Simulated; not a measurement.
# Zone-centre phonons of AlAs at -2.0 GPa: input and output

The calculation used an electronic-structure code, DFT PBEsol, scalar-relativistic, plane waves, PAW.

Launched with:
```bash
dft run input.yaml --threads 1 --pin off --max-ram 1228MiB --backend cpu --events-out ev --progress --plain --runs-dir out
```

Input (bare energies are in eV):
```yaml
crystal:
  lattice:
    - [0.0, 2.6468, 2.6468]
    - [2.6468, 0.0, 2.6468]
    - [2.6468, 2.6468, 0.0]
  atoms:
    - { symbol: Al, position: [0.0, 0.0, 0.0] }
    - { symbol: As, position: [0.5, 0.5, 0.5] }
basis:
  ecutwfc: 420
kpoints:
  mp_grid: { grid: [14, 14, 14] }
hamiltonian:
  xc: pbesol
scf:
  occupations: { method: fermi_dirac, width: 0.15 }
output:
  eigenvalues: true
phonons:
  method: dfpt
  eigenvectors: true
```

The end of the output:
```
--- Phonons (Γ-DFPT): 2 representative perturbations + reference, on 244 of 2744 k-points (Σ response iterations 6) ---
  k mesh reduced under 8 symmetry operations, with k and −k counted as one. Each operation leaves every solved perturbation unchanged. A smaller set is not used because it would not reduce the number of displacements ...
  ASR residual: 1.128e-4 → 0.000e0 eV/Å²; symmetrization residual: 1.963e-6 eV/Å²
  ASR residual per site (eV/Å²): 5.10e-5 1.13e-4
  Γ frequencies (cm⁻¹): 0.00 0.00 0.00 177.02 177.02 177.02
  non-analytic LO–TO correction: not included (Born effective charges unavailable; polar crystals: no LO–TO splitting at Γ)
```

The cell is the ideal cubic rocksalt prototype; this isn't the usual structure of the compound. In a metal, frequencies and elastic constants depend on the k mesh and the smearing, soft modes and shear constants most.

The PBEsol phonon run behind this took 41 s of wall time on one thread (processor not recorded). The program was a development build.
